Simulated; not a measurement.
## PrTe in the zincblende structure

The computed numbers are results of PBEsol, scalar-relativistic (collinear spin) in a plane-wave PAW code at 420 eV, Γ-centred 8×8×8 mesh, 0.05 eV Gaussian smearing. The datasets are the program's generated set soft_2.

```
Pr Te
1.0
     0.00000    3.56856    3.56856
     3.56856    0.00000    3.56856
     3.56856    3.56856    0.00000
Pr Te
1 1
Direct
  0.00000 0.00000 0.00000
  0.25000 0.25000 0.25000
```

This is a trial structure; measured cells of the compound in the Crystallography Open Database are in space group Fm-3m (rock salt).

Magnetic state: ferromagnetic, site spin moments Pr 2.52 μB.

The cell is relaxed to zero pressure at this level.

Path: Γ–X–U | K–Γ–L–W–X, with Γ = (0.000, 0.000, 0.000), X = (-0.500, -0.500, 0.000), U = (-0.375, -0.375, 0.250), K = (-0.375, 0.000, 0.375), L = (0.000, 0.000, 0.500), W = (-0.500, -0.250, 0.250) in reciprocal vectors of the calculation's cell.

Q: Is it a metal or an insulator, and if it has a gap, where are the band edges on this path?

A: A metal: bands cross the Fermi level.

Bands as a text map, energy in eV from the Fermi level (dashes), each leg drawn with the same width, + spin up, o spin down, # both:
```
  5.57 | ++oo+ ooooo##ooo  +o#+  o   o+++++++++++++ oooo
  5.14 |  #++ o+++++++++#ooo#+   +o o        o+  +++++++
  4.71 |ooo   +         +++#+ooooo#o +      o+          
  4.29 | ooo o           oo+##   #+#+      o+           
  3.86 |+++o             ##oo+++++o+o       oooooo      
  3.43 |   +o+       oooo##++     +o+oooooo#o     oo    
  3.00 |    #oooooooo   + +o+      +o#ooo +++######ooooo
  2.57 |oooo #oooo +++++++o#oooooooo##+++++ +#ooooo##ooo
  2.14 |oooo#o#####ooooooooooooooooooooooooooo##########
  1.71 |ooo####o#####oooooo#oooooooo#ooooooo###########o
  1.29 | ###oo###############oo  o##o#######ooooooooo###
  0.86 |++#o             #+#+#++++#++    +##+++++++++   
  0.43 |##++#############+++++####++++++++++############
  0.00 |++++++++++++++++++++++++++++++++++++++++++++++++
 -0.43 | +++++++++++++++++ ++++ +++++      +++++++++++++
 -0.86 |+                      +                        
 -1.29 |                                                
 -1.71 |                                                
 -2.14 |                                                
 -2.57 |      oooooooo                       ooooooooooo
 -3.00 |   o##+++++########oo      oooo######+++++###+++
 -3.43 |###+            +###########++++++########+     
 -3.86 |  +#ooo ooooo####++++     ++######+++++++##ooo  
 -4.29 |    +++#+++++                              +++##
 -4.71 |                                                
 -5.14 |                                                
 -5.57 |                                                
 -6.00 |                                                
        Γ      X      UK       Γ       L       W       X
```

Run time: 31 s on 4 threads of Arm Neoverse N1, with other jobs on the host, peak memory 0.7 GiB.

Without a U the open 4f shell is pinned at the Fermi level, an artefact: in the real crystal it splits into occupied and empty levels away from it, and its large orbital moment is missing here. Scalar-relativistic only: spin–orbit splittings of the heavy atoms' levels are missing. The run wasn't fully tested for a lower electronic state. Site moments are of spin, integrated over atomic spheres. The run holds 0.6 f electrons more on Pr than the trivalent ion has, so it is between trivalent and divalent here. In such compounds it is trivalent as a rule, so this state is likely an artefact, and the extra f charge swells the ion. Only parallel moments were tried, so the real magnetic order may be another.

The open shells may stand above their lowest state, and forces and pressures are less sure for it.
